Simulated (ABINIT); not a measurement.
# MoAs2 (F-43m) in ABINIT: equation of state

How stiff is MoAs2 in PBE, and what volume does it want? The cell is scaled to several volumes.

Program: ABINIT 10.8.3 (patched build). These are calculated values, not measurements. Logs are shortened: lines on timing, memory, paths and dates and some standing lists are left out, and cuts for length are marked. The log counts tension as positive stress, the text compression.

### Step 1. The crystal as given

It takes space group F-43m (No. 216, cubic). The conventional cell has a = 6.119 Å, b = 6.119 Å, c = 6.119 Å, α = 90.00°, β = 90.00°, γ = 90.00°. Mo (site symmetry -43m) has 4 As at 2.65 Å as nearest neighbours. As (site symmetry -43m) has 4 Mo at 2.65 Å and 4 As at 2.65 Å as nearest neighbours. As (site symmetry -43m) has 4 As at 2.65 Å as nearest neighbours.

The cell was built by a generator and needn't be a form met in nature.

### Step 2. Equation of state, PBE

Contents of run.abi:

```
# Datasets: one volume each
ndtset 7
getwfk -1
scalecart1 3*0.9795861087
scalecart2 3*0.9864848297
scalecart3 3*0.9932883884
scalecart4 3*1.0000000000
scalecart5 3*1.0066227096
scalecart6 3*1.0131594038
scalecart7 3*1.0196128224

# Pseudopotentials
pp_dirpath "./"
pseudos "Mo.GGA_PBE-JTH.xml, As.GGA_PBE-JTH.xml"

# Structure
acell 3*1.0 Angstrom
rprim
     0.0000000000     3.0593800000     3.0593800000
     3.0593800000     0.0000000000     3.0593800000
     3.0593800000     3.0593800000     0.0000000000
ntypat 2
znucl 42 33
natom 3
typat 1 2 2
xred
     0.0000000000     0.0000000000     0.0000000000
     0.2500000000     0.2500000000     0.2500000000
     0.5000000000     0.5000000000     0.5000000000

# Plane-wave basis
ecut 15.0
pawecutdg 30.0
pawxcdev 0

# k points
kptopt 1
ngkpt 8 8 8
nshiftk 1
shiftk 0.0 0.0 0.0

# Exchange and correlation
ixc 11

# Bands and occupations
nband 27
occopt 3
tsmear 0.00183747

# SCF cycle
nstep 100
tolvrs 1.0e-9

# Output
iomode 3
prtwf 1
prtden 0
prteig 0
prtebands 0
```

Potentials or basis: JTH PAW PBE v2.0.

Command:

```sh
> abinit run.abi > log 2>&1
```

run.abo:

```text
.Version 10.8.3 of ABINIT
 DATASET    1 : space group F-4 3 m (#216); Bravais cF (face-center cubic)
================================================================================
 Values of the parameters that define the memory need for DATASET  1.
     intxc =       0    ionmov =       0      iscf =      17    lmnmax =      18
     lnmax =       6     mgfft =      30  mpssoang =       3    mqgrid =    3001
     natom =       3  nloc_mem =       2    nspden =       1   nspinor =       1
    nsppol =       1      nsym =      24    n1xccc =       1    ntypat =       2
    occopt =       3   xclevel =       2
       mpw =        1036          nfft =       27000          nkpt =          29
 PAW method is used; the additional fine FFT grid is defined by:
   mgfftf=        40    nfftf =     64000
================================================================================
================================================================================
[... 71 lines left out ...]
 DATASET    7 : space group F-4 3 m (#216); Bravais cF (face-center cubic)
================================================================================
 Values of the parameters that define the memory need for DATASET  7.
     intxc =       0    ionmov =       0      iscf =      17    lmnmax =      18
     lnmax =       6     mgfft =      30  mpssoang =       3    mqgrid =    3001
     natom =       3  nloc_mem =       2    nspden =       1   nspinor =       1
    nsppol =       1      nsym =      24    n1xccc =       1    ntypat =       2
    occopt =       3   xclevel =       2
       mpw =        1155          nfft =       27000          nkpt =          29
 PAW method is used; the additional fine FFT grid is defined by:
   mgfftf=        45    nfftf =     91125
================================================================================
================================================================================

--------------------------------------------------------------------------------
------------- Echo of variables that govern the present computation ------------
--------------------------------------------------------------------------------
 -outvars: echo values of preprocessed input variables --------
            acell      1.8897261259E+00  1.8897261259E+00  1.8897261259E+00 Bohr
              amu      9.59400000E+01  7.49215900E+01
             ecut      1.50000000E+01 Hartree
           getwfk          -1
              ixc          11
           jdtset        1    2    3    4    5    6    7
         kptrlatt        8    0    0      0    8    0      0    0    8
          kptrlen1     6.40737132E+01
          kptrlen2     6.45249514E+01
          kptrlen3     6.49699652E+01
          kptrlen4     6.54089647E+01
          kptrlen5     6.58421493E+01
          kptrlen6     6.62697077E+01
          kptrlen7     6.66918192E+01
            natom           3
            nband          27
           ndtset           7
            ngfft          30      30      30
[... 139 lines left out ...]
- pspini: atom type   1  psp file is ./Mo.GGA_PBE-JTH.xml
 Pseudopotential format is: paw10
 basis_size (lnmax)=  6 (lmn_size= 18), orbitals=   0   0   1   1   2   2
 Spheres core radius: rc_sph= 2.20740211
 Shapefunction is SIN type: shapef(r)=[sin(pi*r/rshp)/(pi*r/rshp)]**2
 Radius for shape functions =  1.91008465
 Compensation charge density is not taken into account in XC energy/potential

- pspini: atom type   2  psp file is ./As.GGA_PBE-JTH.xml
 Pseudopotential format is: paw10
 basis_size (lnmax)=  6 (lmn_size= 18), orbitals=   0   0   1   1   2   2
 Spheres core radius: rc_sph= 2.10391912
 Shapefunction is BESSEL type: shapef(r,l)=aa(1,l)*jl(q(1,l)*r)+aa(2,l)*jl(q(2,l)*r)
 Radius for shape functions =  1.70360438
 Compensation charge density is not taken into account in XC energy/potential

   3.28139599E+03                                ecore*ucvol(ha*bohr**3)
--------------------------------------------------------------------------------

================================================================================

--- !BeginCycle
iteration_state: {dtset: 1, }
solver: {iscf: 17, nstep: 100, nline: 4, wfoptalg: 10, }
tolerances: {tolvrs: 1.00E-09, }
...
[... 1345 lines left out ...]
-Cartesian components of stress tensor (GPa)         [Pressure= -5.6999E+00 GPa]
- sigma(1 1)=  5.69989073E+00  sigma(3 2)=  0.00000000E+00
- sigma(2 2)=  5.69989073E+00  sigma(3 1)=  0.00000000E+00
- sigma(3 3)=  5.69989073E+00  sigma(2 1)=  0.00000000E+00

== END DATASET(S) ==============================================================
================================================================================

 -outvars: echo values of variables after computation  --------
            acell      1.8897261259E+00  1.8897261259E+00  1.8897261259E+00 Bohr
           etotal1    -2.9650845427E+02
           etotal2    -2.9651017910E+02
           etotal3    -2.9651117882E+02
           etotal4    -2.9651150962E+02
           etotal5    -2.9651124993E+02
           etotal6    -2.9651046026E+02
           etotal7    -2.9650919561E+02
            fcart1     1.2381492608E-31  1.2381492608E-31 -3.7144477823E-31
                       1.2381492608E-31  1.2381492608E-31 -3.7144477823E-31
                      -2.4762985216E-31 -2.4762985216E-31  7.4288955647E-31
            fcart2     3.6884717732E-31  3.0737264777E-31 -8.6064341375E-31
                      -4.3790577010E-47  1.2294905911E-31 -4.9179623643E-31
                      -3.6884717732E-31 -4.3032170688E-31  1.3524396502E-30
            fcart3     0.0000000000E+00  8.5474841080E-31 -2.4421383166E-30
                       1.0989622425E-30  1.2210691583E-31 -1.3431760741E-30
                      -1.0989622425E-30 -9.7685532663E-31  3.7853143907E-30
            fcart4     9.7029905309E-31  0.0000000000E+00 -9.7029905309E-31
[... 52 lines left out ...]
           xangst3     0.0000000000E+00  0.0000000000E+00  0.0000000000E+00
                       1.5194233149E+00  1.5194233149E+00  1.5194233149E+00
                       3.0388466297E+00  3.0388466297E+00  3.0388466297E+00
           xangst4     0.0000000000E+00  0.0000000000E+00  0.0000000000E+00
                       1.5296900000E+00  1.5296900000E+00  1.5296900000E+00
                       3.0593800000E+00  3.0593800000E+00  3.0593800000E+00
           xangst5     0.0000000000E+00  0.0000000000E+00  0.0000000000E+00
                       1.5398206926E+00  1.5398206926E+00  1.5398206926E+00
                       3.0796413853E+00  3.0796413853E+00  3.0796413853E+00
           xangst6     0.0000000000E+00  0.0000000000E+00  0.0000000000E+00
                       1.5498198084E+00  1.5498198084E+00  1.5498198084E+00
                       3.0996396168E+00  3.0996396168E+00  3.0996396168E+00
           xangst7     0.0000000000E+00  0.0000000000E+00  0.0000000000E+00
                       1.5596915383E+00  1.5596915383E+00  1.5596915383E+00
                       3.1193830766E+00  3.1193830766E+00  3.1193830766E+00
             xred      0.0000000000E+00  0.0000000000E+00  0.0000000000E+00
                       2.5000000000E-01  2.5000000000E-01  2.5000000000E-01
                       5.0000000000E-01  5.0000000000E-01  5.0000000000E-01
 Calculation completed.
```

It took 6.8 min on 1 thread of Arm Neoverse N1, shared host; peak memory 0.16 GiB.

Results:

```
Equilibrium volume                      : 19.11 Å³/atom
Bulk modulus                            : 112 GPa
Pressure derivative of the bulk modulus : 4.4
```

Energy against volume, from the lowest point:
```tsv
volume (Å³/atom)	energy (meV/atom)
17.945	27.71
18.327	12.07
18.708	3.00
19.090	0.00
19.472	2.36
19.854	9.52
20.236	20.99
```

Caveat: pressures at fixed basis lie under the slope of the energies.
